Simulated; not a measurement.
## Is this Hf₃Ge structure a true minimum?

The cell was found from a proposed guess, not taken from experiment.

Theory: DFT PBE, scalar-relativistic, plane waves, PAW. Cutoff 420 eV; k points 10×10×4 on the computed 8-atom cell (Γ-centred); Gaussian smearing, width 0.10 eV; no spin polarisation.

The cell below (8 atoms, space group Cmcm (No. 63)) is relaxed within its symmetry.

```xyz
8
Lattice="1.7979 -5.3586 0.0000 1.7979 5.3586 0.0000 0.0000 0.0000 8.5634" Properties=species:S:1:pos:R:3 pbc="T T T"
Hf    1.7979    0.6536    6.4225
Hf    1.7979    3.9017    4.6258
Hf    1.7979    3.9017    8.2193
Hf    1.7979   -0.6536    2.1408
Hf    1.7979   -3.9017    0.3441
Hf    1.7979   -3.9017    3.9376
Ge    1.7979   -2.5089    6.4225
Ge    1.7979    2.5089    2.1408
```

For the test it was strained at random (σ = 1.5 % a component), the atoms were moved at random (σ = 0.05 Å), and all was relaxed again on a coarse 6×6×4 mesh (in the run’s order of axes) with 0.20 eV smearing, with no symmetry imposed.

These runs have no spin–orbit coupling, which can matter for Hf.

Task: What happens?

Result: It returns, within 1 meV/atom of the unmoved cell on that mesh and with the same symmetry when read at 0.1 Å. No instability shows in this cell; modes of other wave vectors, which need another repeat, aren't tested.

Wall times with 8 atoms in the input, where recorded: PBE single point, 19 s; PBE cell relaxation (2 runs), 4.3 to 6.7 min each. They ran on one thread of Intel Xeon 6975P-C (Granite Rapids). Launch command: `dft run input.yaml --threads 1 --pin off --max-ram 2560MiB --backend cpu --events-out ev --progress --plain --runs-dir out`. This isn't a like-for-like benchmark. The hosts were shared, and the program was a development build.
